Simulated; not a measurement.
Theory: DFT PBE, scalar-relativistic, plane waves, PAW. Settings: cutoff 420 eV, Γ-centred meshes spaced at most about 0.3 Å⁻¹ (2π included), Gaussian smearing. No spin polarisation.

Temperature and zero-point effects are left out.

Compare these two cells of Be3Se2O, each relaxed at this level.

A.

Space group P-62m (No. 189). a = 5.774 Å, b = 5.774 Å, c = 5.401 Å, α = 90.00°, β = 90.00°, γ = 120.00°
| atom | site | symmetry | x | y | z |
| --- | --- | --- | --- | --- | --- |
| Be | 3f | m2m | 0.7314 | 0.0000 | 0.0000 |
| Se | 2c | -6.. | 0.3333 | 0.6667 | 0.0000 |
| O | 1a | -62m | 0.0000 | 0.0000 | 0.0000 |

B.

Space group Imm2 (No. 44). a = 3.408 Å, b = 10.170 Å, c = 4.636 Å, α = 90.00°, β = 90.00°, γ = 90.00°
| atom | site | symmetry | x | y | z |
| --- | --- | --- | --- | --- | --- |
| Be | 4d | m.. | 0.0000 | 0.1335 | 0.2066 |
| Be | 2b | mm2 | 0.5000 | 0.0000 | 0.8237 |
| Se | 4d | m.. | 0.0000 | 0.3378 | 0.0017 |
| O | 2a | mm2 | 0.0000 | 0.0000 | 0.0096 |

Question: Which is lower in energy, and by how much?

Answer: They are level within the accuracy (under 1 meV/atom apart). A has space group P-62m (No. 189), 26.0 Å³/atom and a gap of 2.88 eV on its mesh; B has Se and O ordered on zinc blende sites, space group Imm2 (No. 44), 13.4 Å³/atom and a gap of 1.50 eV. Counting O or Se atoms around Be (for each partner element, those within 1.25 times its shortest distance or 1.15 times the sum of covalent radii, where it is the nearest in units of that sum or under 1.3; a plus sign parts groups by distance over the sum of covalent radii; a slash parts the counts of unlike sites), A has Be 3 and B has Be 2+2/4. In A, Be has 1 O at 1.55 Å and 2 Se at 2.14 Å; Se has 3 Be at 2.14 Å; O is surrounded by 3 Be at 1.55 Å. In B, around Be on a site of symmetry m lie 1 O at 1.64 Å and 3 Se at 2.20–2.28 Å; Se has 4 Be at 2.20–2.28 Å; O has 2 Be at 1.64 Å and 2 Be at 1.91 Å; 1 more site not described. Both come from invented guesses. The lowest form computed isn't among them: it has space group P1 (No. 1), 27.2 Å³/atom and lies 69 meV/atom below the best shown.

No dispersion correction is applied, so the spacing and binding between layers, chains or molecules are poorly described (P-62m), and this can change margins and order among such cells. Kohn–Sham gaps at this level usually fall short of measured ones. Cells relaxed within their symmetry can be saddle points. Some types were kept out of the candidates beforehand, so the set may lack a known form.
